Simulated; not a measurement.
The elements of this relaxed trial crystal are hidden behind letters.

```
lattice vectors (Å)
   3.4659    0.0000    0.0000
  -1.7330    3.0016    0.0000
   0.0000    0.0000   11.4145
fractional positions
X 0.3333 0.6667 0.1170
Z 0.6667 0.3333 0.3778
Z 0.6667 0.3333 0.8609
Z 0.3333 0.6667 0.6210
Q 0.6667 0.3333 0.1871
Q 0.6667 0.3333 0.6755
Q 0.3333 0.6667 0.3380
Q 0.3333 0.6667 0.8205
Q 0.0000 0.0000 0.9934
Q 0.0000 0.0000 0.5088
```

All numbers below come from an electronic-structure code, DFT PBE, scalar-relativistic, plane waves, PAW. Settings of the last relaxation (10-atom cell): 420 eV, 6×6×2 k points, Gaussian smearing of 0.02 eV, no spin polarisation.

```
Space group                               : P3m1 (No. 156)
Conventional cell                         : a = 3.466 Å, c = 11.414 Å
Volume per atom                           : 11.87 Å³
Density                                   : 4.47 g/cm³
Energy over the elements                  : −3.409 eV/atom
Gap on the 6×6×2 mesh of the 10-atom cell : 3.38 eV
```

Energies are uncorrected and count from the elements' standard states at the same level.

Task: X is a d-block element of period 5, Z is a d-block element of period 4 and Q is a p-block element of period 2. Which elements are they?

Result: X = Y, Z = Sc, Q = O, so the formula is YSc3O6. Density times volume gives a mean mass of 4.47 × 11.87/1.6605 = 32.0 u per atom, and this set has 32.0 u. Y is surrounded by 3 O at 2.15 Å, 4 O at 2.45–2.52 Å, 1 O at 3.38 Å, 6 Y at 3.47 Å and 6 Sc at 3.54–3.59 Å; Sc on its first site has 3 O at 2.05 Å, 1 O at 2.18 Å, 3 O at 2.50 Å, 1 O at 3.40 Å, 9 Sc at 3.42–3.47 Å and 3 Y at 3.59 Å; O on its first site has 3 Y at 2.15 Å, 1 Sc at 2.18 Å, 3 O at 2.64 Å and 3 O at 2.98 Å; 7 more sites not described. Other sets within the hints have nearly the same mass, so mass alone doesn't settle it; this one was computed.

Kohn–Sham gaps at this level usually fall short of measured ones. Symmetry constrained the relaxation, so the result can be a saddle point.

Wall times with 10 atoms in the input, where recorded: PBE single point, 3.5 s; PBE cell relaxation (2 runs), 16 to 36 s each. They ran on 4 threads of Intel Xeon at 2.7 GHz. Launch command: `dft run input.yaml --threads 4 --pin off --max-ram 8192MiB --backend cpu --events-out ev --progress --plain --runs-dir out`. Each time covers all that its run computed. The hosts were shared, and the program was a development build.
